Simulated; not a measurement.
## Polymorphs of ScAl2Sb2As

All numbers below come from DFT PBE, scalar-relativistic, plane waves, PAW. All cells share a 420 eV cutoff and Γ-centred k meshes spaced at most about 0.3 Å⁻¹ (about 0.25 or finer for metals, 2π included). Spin is collinear in cells that carry moments; the others ran without spin or lost their moments.

Energies over the elements count from the elements' standard structures at the same level, with no fitted energy shifts.

These are static total energies at zero pressure. Larger cells and other orderings weren't all tried, so the list isn't exhaustive. Spin–orbit coupling, which can matter for Sb, is left out. The reference form of As is held partly by dispersion forces, which this level lacks. The magnetic state reached may not be the lowest.

Invented guesses were relaxed alike, and ends that match in structure, energy and magnetic state were merged. ΔE counts from the first row. Coordination counts As or Sb atoms around Al and Sc (for each partner element, those within 1.25 times its shortest distance or 1.15 times the sum of covalent radii, where it is the nearest in units of that sum or under 1.3; a plus sign parts groups by distance over the sum of covalent radii; the shortest distance is added where it exceeds 1.18 times the sum of covalent radii). The ends were matched against large subsets of the Crystallography Open Database and the Materials Project, so a missing match doesn't prove that a structure is unreported.

```csv
#,reached from,type and space group,atoms,Å³/atom,coordination,ΔE (meV/atom),gap on mesh (eV),moments,in databases
1,LiYbCu2P2 type (P-3m1),P-3m1 (No. 164),6,21.5,"Sc 8, Al 5",0,0.00,none,no match
2,random cell,P6/mmm (No. 191),6,23.3,"Sc 2, Al 2",151,0.00,none,no match
3,random cell,R-3m (No. 166),6,23.5,"Sc 6, Al 1+3",161,0.00,none,no match
4,random cell,Cmmm (No. 65),6,25.5,"Sc 2+8, Al 4 from 3.2 Å",214,0.00,none,no match
5,CeB2Ru2Rh type (Cmmm),Cmmm (No. 65),6,26.0,"Sc 2, Al 4+2",383,0.00,none,no match
6,Ba2CuSeO2 type (P4/mmm),P4/mmm (No. 123),6,28.0,"Sc 2, Al 4 from 3.1 Å",583,0.00,none,no match
7,random cell,P6/mmm (No. 191),6,42.4,"Sc 2 from 5.1 Å, Al 1",1120,0.00,"parallel, 0.9 μB",no match
```

The lowest: Space group P-3m1 (No. 164), trigonal, a = 5.145 Å, c = 5.626 Å. Sc is surrounded by 2 As at 2.81 Å, 6 Sb at 3.24 Å and 6 Al at 3.36 Å; Al is surrounded by 5 Sb at 2.77–2.98 Å, 3 As at 3.22 Å and 3 Sc at 3.36 Å; Sb is surrounded by 5 Al at 2.77–2.98 Å, 3 Sc at 3.24 Å and 3 As at 3.34 Å; As is surrounded by 2 Sc at 2.81 Å, 6 Al at 3.22 Å and 6 Sb at 3.34 Å. Its energy over the elements is −0.11 eV/atom. A negative formation energy is needed for stability but isn't enough: competing phases decide. An observed structure of this formula, if there is one, may be missing.

```
Sc Al Sb As
1.0
     5.14525    0.00000    0.00000
    -2.57263    4.45592    0.00000
     0.00000    0.00000    5.62637
Sc Al Sb As
1 2 2 1
Direct
  0.00000 0.00000 0.50000
  0.66667 0.33333 0.77962
  0.33333 0.66667 0.22038
  0.66667 0.33333 0.27124
  0.33333 0.66667 0.72876
  0.00000 0.00000 0.00000
```

The second: Space group P6/mmm (No. 191), hexagonal, a = 5.332 Å, c = 5.681 Å. Sc is surrounded by 2 As at 2.84 Å and 6 Al at 3.08 Å; around Al lie 2 Sb at 2.84 Å, 3 Al at 3.08 Å and 3 Sc at 3.08 Å; Sb is surrounded by 2 Al at 2.84 Å, 3 Sb at 3.08 Å and 3 As at 3.08 Å; As has 2 Sc at 2.84 Å and 6 Sb at 3.08 Å. Counting As or Sb atoms around Al and Sc, the first has Sc 8, Al 5 and the second has Sc 2, Al 2. Cells relaxed within their symmetry can be saddle points.

```cif
data_structure
_symmetry_space_group_name_H-M 'P6/mmm'
_symmetry_Int_Tables_number 191
_cell_length_a 5.3319
_cell_length_b 5.3319
_cell_length_c 5.6810
_cell_angle_alpha 90.000
_cell_angle_beta 90.000
_cell_angle_gamma 120.000
_cell_volume 139.87
loop_
_atom_site_label
_atom_site_type_symbol
_atom_site_symmetry_multiplicity
_atom_site_Wyckoff_symbol
_atom_site_fract_x
_atom_site_fract_y
_atom_site_fract_z
_atom_site_occupancy
Sc1 Sc 1 a 0.00000 0.00000 0.00000 1
Al1 Al 2 c 0.33333 0.66667 0.00000 1
Sb1 Sb 2 d 0.33333 0.66667 0.50000 1
As1 As 1 b 0.00000 0.00000 0.50000 1
```

Some types were kept out of the candidates beforehand, so the set may lack a known form.
